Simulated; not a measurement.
Level of theory: DFT PBE, scalar-relativistic, plane waves, PAW. Cutoff 420 eV, Γ-centred meshes of about 0.25 Å⁻¹ or finer for metals and 0.3 Å⁻¹ for insulators (2π included), Gaussian smearing. No spin polarisation.

All energies are static (0 K, no zero-point motion).

Two relaxed structures of SnGe₇:

A.

Space group P-43m (No. 215). a = 5.881 Å, b = 5.881 Å, c = 5.881 Å, α = 90.00°, β = 90.00°, γ = 90.00°
| atom | site | symmetry | x | y | z |
| --- | --- | --- | --- | --- | --- |
| Sn | 1a | -43m | 0.0000 | 0.0000 | 0.0000 |
| Ge | 4e | .3m | 0.2583 | 0.2583 | 0.2583 |
| Ge | 3c | -42.m | 0.0000 | 0.5000 | 0.5000 |

B.

Space group P-4m2 (No. 115). a = 4.155 Å, b = 4.155 Å, c = 11.775 Å, α = 90.00°, β = 90.00°, γ = 90.00°
| atom | site | symmetry | x | y | z |
| --- | --- | --- | --- | --- | --- |
| Sn | 1a | -4m2 | 0.0000 | 0.0000 | 0.0000 |
| Ge | 2f | 2mm. | 0.5000 | 0.5000 | 0.7415 |
| Ge | 2g | 2mm. | 0.0000 | 0.5000 | 0.6206 |
| Ge | 2g | 2mm. | 0.5000 | 0.0000 | 0.8615 |
| Ge | 1d | -4m2 | 0.0000 | 0.0000 | 0.5000 |

**Question.** Which arrangement of the elements on these sites is preferred, and by what margin?

**Answer.** They are level within the accuracy (2 meV/atom apart, with B the lower in these runs). The two share one framework of sites and differ in which element sits where. A has Sn and Ge ordered on diamond sites, space group P-43m (No. 215), 25.4 Å³/atom and no gap on its mesh; B has Sn and Ge ordered on diamond sites, space group P-4m2 (No. 115), 25.4 Å³/atom and no gap. Counting Ge atoms around Sn (those within 1.25 times the shortest such distance or 1.15 times the sum of covalent radii), A and B both have Sn 4. In A, Sn is surrounded by 4 Ge at 2.63 Å; Ge on a site of symmetry 3m has 3 Ge at 2.52 Å and 1 Sn at 2.63 Å; around Ge on a site of symmetry -42m lie 4 Ge at 2.52 Å. In B, Sn has 4 Ge at 2.64 Å; around Ge on a site of symmetry 2mm lie 4 Ge at 2.51–2.52 Å; Ge on a second site of symmetry 2mm has 4 Ge at 2.52 Å; 2 more sites not described. Both come from trial cells of a structure search.

The zero gap of P-43m, P-4m2 may come from the functional, which often closes small gaps. With atoms moved at random, A and B came back.

Wall time of the runs, where recorded: PBE cell relaxation (2 runs, 8 atoms), 1.8 to 4.3 min each on one thread; PBE phonon run, 33 min on 3 threads. They ran on Intel Xeon at 2.7 GHz. Launch command of the longest: `dft run input.yaml --threads 3 --pin off --max-ram 7680MiB --backend cpu --events-out ev --progress --plain --runs-dir out`. Each time covers all that its run computed. The hosts were shared, and the program was a development build.
